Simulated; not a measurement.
**B started in the widest void in zincblende BN, 65 atoms, charge +2**

All numbers come from an electronic-structure code (PAW, plane waves, no spin–orbit coupling) at the single k point (¼, ¼, ¼) without its symmetry partners. The atoms were relaxed with PBEsol in a fixed cell; other functionals are single points on those atoms unless said otherwise. The valence top and gap of the host come from its small cell on a dense mesh, with the band extrema sought between the mesh points, lined up by the mean potential, PBEsol gap 4.30 eV, r²SCAN gap 5.01 eV. The charge correction uses an assumed dielectric constant of 7.1.

Cell: a = 7.212 Å, b = 7.212 Å, c = 7.212 Å, α = 90.00°, β = 90.00°, γ = 90.00°.

Nearest atoms after relaxation, from the placed atom (for vacancies from the middle of the vacant sites): N at 1.41 Å, B at 1.51 Å, N at 1.57 Å, N at 1.57 Å, B at 1.94 Å, B at 2.12 Å, B at 2.12 Å, N at 2.32 Å.

Chemical potentials μ are those of reference phases of the elements at zero temperature by the same functional (the usual solids, diamond for C, grey Sn, and the molecules H2, N2, O2, F2, Cl2, Br2 and S8).

| functional | E(defect) − E(host) − Σ nμ + q·E_VBM (eV) | monopole (eV) | alignment (eV) | formation energy at E_F = VBM (eV) | moment (μB) | wall time, shared host |
| --- | --- | --- | --- | --- | --- | --- |
| PBEsol | 6.07 | 1.60 | 0.04 | 7.71 | 1.0 | 2.3 min on 7 threads of Neoverse-V2 (relaxation) |

Estimate the formation energy and moment that r²SCAN gives on these atoms.

7.93 eV at E_F = VBM (6.28 eV before the monopole term 1.60 eV and the alignment 0.05 eV), moment 1.0 μB.

How does the monopole term follow by hand for this cubic cell?

q²·α·e²/(4πε₀)/(2εL) with the Madelung constant α = 2.837 and e²/4πε₀ = 14.40 eV·Å: 4 × 2.837 × 14.40 / (2 × 7.1 × 7.212) = 1.60 eV.

r²SCAN one-electron levels near the gap (the ten most localised at most), from the host's valence top, not corrected for the charge's images:

```tsv
level (eV)	spin	filling	atoms sharing it	element of the atom with most weight
-0.28	up	1.00	46.9	spread
-0.27	down	1.00	46.9	spread
-0.27	down	1.00	47.4	spread
1.92	up	1.00	8.7	B
3.56	down	0.00	8.4	B
3.72	up	0.00	11.6	B
4.89	down	0.00	15.9	B
```

All elements are taken at their own reference at once; growth conditions shift these energies, within the limits that competing phases set.

One k point and a cell of this size can leave errors of several tenths of an eV in such numbers.
